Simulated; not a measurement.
**EuN (rocksalt): zero-pressure volume and bulk modulus with revPBE**

One table from this session's results is given with a row withheld; the runs are named, their logs left out.

Program: an electronic-structure code. Level of theory: DFT revPBE with U = 6 eV on Eu 4f, scalar-relativistic, plane waves, PAW. These are calculated values, not measurements.

2 further runs of the same task are left out: 1 that didn't finish, 1 set aside as unsound or not needed.

**The system as given**

Symmetry: Fm-3m, No. 225, cubic system. Conventional cell: a = 5.014 Å, b = 5.014 Å, c = 5.014 Å, α = 90.00°, β = 90.00°, γ = 90.00°. Around Eu (site symmetry m-3m) lie 6 N at 2.51 Å. N (site symmetry m-3m) has 6 Eu at 2.51 Å as nearest neighbours.

Coordinates:

```
CELL_PARAMETERS angstrom
0.00000 2.50700 2.50700
2.50700 0.00000 2.50700
2.50700 2.50700 0.00000
ATOMIC_POSITIONS crystal
Eu 0.50000 0.50000 0.50000
N 0.00000 0.00000 0.00000
```

An earlier run on this cell at PBE+U (U_eff = 6 eV on Eu 4f) gave 1.49 GPa at 15.757 Å³/atom (8×8×8 mesh), metallic, moments in the atoms' spheres Eu 5.96; N -0.18 μB.

The first run:

Input file input.yaml:

```yaml
crystal:
  lattice:
    - [0.0, 2.5069990537, 2.5069990537]
    - [2.5069990537, 0.0, 2.5069990537]
    - [2.5069990537, 2.5069990537, 0.0]
  atoms:
    - { symbol: Eu, position: [0.5, 0.5, 0.5], spin: 6.55 }
    - { symbol: "N", position: [0.0, 0.0, 0.0] }
basis:
  ecutwfc: 420
  ecutrho_ratio: 4
kpoints:
  mp_grid: { grid: [8, 8, 8] }
hamiltonian:
  xc: revpbe
  hubbard: { sites: [{ species: Eu, l: f, u_eff: 6.0 }] }
scf:
  occupations: { method: gaussian, width: 0.05 }
  lower_state_search: "off"
output:
  forces: true
  stress: true
  eigenvalues: true
  populations: true
  hubbard: { sites: [{ species: Eu, l: f }] }
magnetization:
  spin_polarized: true
checkpoint:
  read: start.run
  write: ck
  compress: false
  write_wavefunctions: false
  write_every: 100000
```

start.run holds the state of a PBE+U run on this cell.

Started as:

```bash
> dft run input.yaml --threads 4 --pin off --max-ram 6144MiB --backend cpu --events-out ev --progress --plain --runs-dir out
```

Steps of the session up to this table: At the given cell; Stepping to 16.166 Å³/atom; Stepping to 16.201 Å³/atom; Volume × 0.98 of the new zero; Volume × 1.02 of the new zero; Volume × 0.96 of the new zero; Volume × 1.04 of the new zero.

One table of the session follows, with a row left open; its other results are not shown here.

It belongs to the step «Energy and pressure against volume». 

| volume (Å³/atom) | energy (meV/atom) | pressure (GPa) |
| --- | --- | --- |
| 15.553 | 11.44 | 5.91 |
| 15.877 | 2.75 | 2.78 |
| 16.201 | 0.00 | 0.00 |
| 16.525 | ? | ? |
| 16.849 | 9.90 | -4.64 |

Estimate the missing values for volume (Å³/atom) = 16.525.

Worked estimate for «energy (meV/atom)». A straight line through the neighbours (16.201, 0.00) and (16.849, 9.90) gives 0.00 + (9.90 − 0.00) × (16.525 − 16.201) / (16.849 − 16.201) = 4.95; a parabola fitted to 3 rows on both sides gives 2.38.

The run gave: energy (meV/atom): 2.56; pressure (GPa): -2.49. In «energy (meV/atom)» the line misses by +2.39 and the parabola by -0.18.

Caveats from the session: Warnings in the runs' records: filled band counts differ across k points, symmetry narrowed by occupation matrices.

Wall time of the runs with 2 atoms in the input, where recorded: PBE+U single point, 3.5 s; revPBE+U single point (7 runs), 3.5 to 5.2 s each. They ran on 4 threads of Arm Neoverse N1. This isn't a like-for-like benchmark. The hosts were shared with other jobs. The program was a development build.
